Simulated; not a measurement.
All numbers below come from an electronic-structure code, DFT PBE, scalar-relativistic, plane waves, PAW. Settings: cutoff 420 eV, Γ-centred meshes spaced at most about 0.3 Å⁻¹, and about 0.25 Å⁻¹ or finer for metals (2π included), Gaussian smearing. No spin polarisation.

These are static total energies at zero pressure.

Compare these two cells of TiAsS₃, each relaxed at this level.

A.

```cif
data_structure
_symmetry_space_group_name_H-M 'P4mm'
_symmetry_Int_Tables_number 99
_cell_length_a 4.6304
_cell_length_b 4.6304
_cell_length_c 5.8566
_cell_angle_alpha 90.000
_cell_angle_beta 90.000
_cell_angle_gamma 90.000
_cell_volume 125.57
loop_
_atom_site_label
_atom_site_type_symbol
_atom_site_symmetry_multiplicity
_atom_site_Wyckoff_symbol
_atom_site_fract_x
_atom_site_fract_y
_atom_site_fract_z
_atom_site_occupancy
Ti1 Ti 1 b 0.50000 0.50000 0.59664 1
As1 As 1 a 0.00000 0.00000 0.90852 1
S1 S 2 c 0.50000 0.00000 0.74247 1
S2 S 1 b 0.50000 0.50000 0.23841 1
```

B.

```cif
data_structure
_symmetry_space_group_name_H-M 'R-3:H'
_symmetry_Int_Tables_number 148
_cell_length_a 6.1166
_cell_length_b 6.1166
_cell_length_c 20.8953
_cell_angle_alpha 90.000
_cell_angle_beta 90.000
_cell_angle_gamma 120.000
_cell_volume 677.02
loop_
_atom_site_label
_atom_site_type_symbol
_atom_site_symmetry_multiplicity
_atom_site_Wyckoff_symbol
_atom_site_fract_x
_atom_site_fract_y
_atom_site_fract_z
_atom_site_occupancy
Ti1 Ti 6 c 0.66667 0.33333 0.16786 1
As1 As 6 c 0.33333 0.66667 0.05598 1
S1 S 18 f 0.98525 0.31646 0.23446 1
```

Problem. Which form is favoured at zero pressure, and by what margin per atom?

Solution. B is lower, by 165 meV/atom. A has space group P4mm (No. 99), 25.1 Å³/atom and no gap on its mesh; B has space group R-3 (No. 148), 22.6 Å³/atom and no gap. Counting S atoms around As and Ti (those within 1.25 times the shortest such distance or 1.15 times the sum of covalent radii, 1.27 where that leaves under three; a plus sign parts nearer from farther groups), A has Ti 1+4, As 4 and B has Ti 6, As 3. In A, Ti has 1 S at 2.10 Å and 4 S at 2.47 Å; As has 4 S at 2.51 Å; S on a site of symmetry 2mm is surrounded by 2 Ti at 2.47 Å and 2 As at 2.51 Å; 1 more site not described. In B, Ti is surrounded by 6 S at 2.44–2.45 Å; around As lie 3 S at 2.32 Å; S has 1 As at 2.32 Å and 2 Ti at 2.44–2.45 Å. Both come from invented guesses. The lowest form computed isn't among them: it has space group C2/m (No. 12), 24.5 Å³/atom and lies 25 meV/atom below the best shown.

Weakly bound directions are ill-defined at this level, which has no dispersion term (P4mm, R-3), and this can change margins and order among such cells. In P4mm an odd number of electrons in the primitive cell allows no gap without spin; a larger cell or a magnetic state could open one. Cells relaxed within their symmetry can be saddle points. Some structure types and database cells were kept out of the candidates from the start, so a known form may be missing.
